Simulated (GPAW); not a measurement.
The system is CuO.

```
CELL_PARAMETERS angstrom
3.42205 0.00000 0.00000
0.00000 3.42205 0.00000
0.00000 0.00000 4.26046
ATOMIC_POSITIONS crystal
Cu 0.00000 0.50000 0.00000
Cu 0.50000 0.00000 0.50000
O 0.00000 0.00000 0.25000
O 0.00000 0.00000 0.75000
```

Measurements of this composition are mostly on another form, of space group No. 15.

Base run:

```yaml
Program: GPAW 26.7.0
Functional: LDA
Potentials_or_basis: the program's PAW data sets (release 1.2.1) made for this functional
Cutoff: 800 eV
Basis: pw
k_mesh: 6 × 6 × 5
Occupations: fermi-dirac, width 0.05 eV
Spin: no spin polarisation
```

Its results: pressure -13.2 GPa.

Problem. After a change of settings the same cell gave: pressure 1.8 GPa. Which change was it?
A. functional from LDA to r2SCAN; potentials or basis from the program's PAW data sets (release 1.2.1) made for this functional to GPAW PAW data sets (gpaw-data 1.2.1)
B. functional from LDA to revPBE
C. functional from LDA to SCAN; potentials or basis from the program's PAW data sets (release 1.2.1) made for this functional to GPAW PAW data sets (gpaw-data 1.2.1)
D. functional from LDA to AM05; potentials or basis from the program's PAW data sets (release 1.2.1) made for this functional to PAW data sets generated in the run's folder for this functional

Solution. B.

revPBE binds less tightly than LDA, so the same cell stands under more pressure.

Caveats: with this Cu data set, volumes or pressures lay over 1.5 % or 2 GPa off other programs in two to four cells of ten; the run has no spin polarisation.

Runs at the PBE level aren't shown here.

Time and hardware: 8 timed runs behind this (inputs of 4 atoms) took 3.3 to 10 min of wall time each (median 3.7 min), on one thread of Intel Xeon Platinum 8259CL (Skylake/Cascade Lake). Among them: revPBE band structure, 3.4 min; AM05 band structure, 3.7 min; LDA band structure, 4.1 min; r2SCAN band structure, 9.4 min; SCAN band structure, 10 min. This isn't a like-for-like benchmark. The hosts were shared with other jobs, which can slow a run.
